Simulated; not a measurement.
Simulated. Plane-wave DFT: natural occupations of the f shells on orthogonalised atomic orbitals at the end of the run, rising, by spin; atoms or cell relaxed as the task says.

```
cell
1.0
    -4.8082    4.8082    4.8082
     4.8082   -4.8082    4.8082
     4.8082    4.8082   -4.8082
Gd Tl
4 12
Direct
  0.5000 0.0000 0.5000
  0.0000 0.5000 0.5000
  0.0000 0.0000 0.0000
  0.5000 0.5000 0.0000
  0.5000 0.7500 0.7500
  0.0000 0.2500 0.7500
  0.0000 0.7500 0.2500
  0.5000 0.2500 0.2500
  0.7500 0.7500 0.5000
  0.2500 0.2500 0.5000
  0.2500 0.7500 0.0000
  0.7500 0.2500 0.0000
  0.2500 0.5000 0.2500
  0.7500 0.0000 0.2500
  0.7500 0.5000 0.7500
  0.2500 0.0000 0.7500
```

Starting moments (μB): Gd number 1 7.67, Gd number 2 7.67, Gd number 3 7.67, Gd number 4 7.67; others 0.

- cell charge: 0 e
- spin: collinear
- scf start: atoms
- lower state search: off
- functional: PBE
- wave cutoff: 420 eV
- k mesh: 3, 3, 3
- k shift: 0, 0, 0 mesh steps
- gaussian smearing: 0.05 eV
- task: single point

Question: How are the f shells occupied at the end?

Answer: 

```tsv
shell atom	shell element	shell spin	shell occupation 1 (e)	shell occupation 2 (e)	shell occupation 3 (e)	shell occupation 4 (e)	shell occupation 5 (e)	shell occupation 6 (e)	shell occupation 7 (e)
1	Gd	up	1	1	1	1	1	1	1
1	Gd	down	0.01	0.01	0.01	0.01	0.04	0.04	0.04
2	Gd	up	1	1	1	1	1	1	1
2	Gd	down	0.01	0.01	0.01	0.01	0.04	0.04	0.04
3	Gd	up	1	1	1	1	1	1	1
3	Gd	down	0.01	0.01	0.01	0.01	0.04	0.04	0.04
4	Gd	up	1	1	1	1	1	1	1
4	Gd	down	0.01	0.01	0.01	0.01	0.04	0.04	0.04
```

Caveats: Gd without a U keeps its half-filled shell, but its 4f levels lie too near the Fermi level; occupations loosely converged; open f or d shells may hold a state above the lowest.

Wall-clock times: PBE single point (16 atoms), 14 s; PBE cell relaxation (4 atoms), 18 s. They ran on 8 threads of Arm Neoverse V2. Launch command: `dft run input.yaml --threads 8 --pin off --max-ram 14336MiB --backend cpu --events-out ev --progress --plain --runs-dir out`. Each time covers all that its run computed. The hosts were shared with other jobs. The program was a development build.
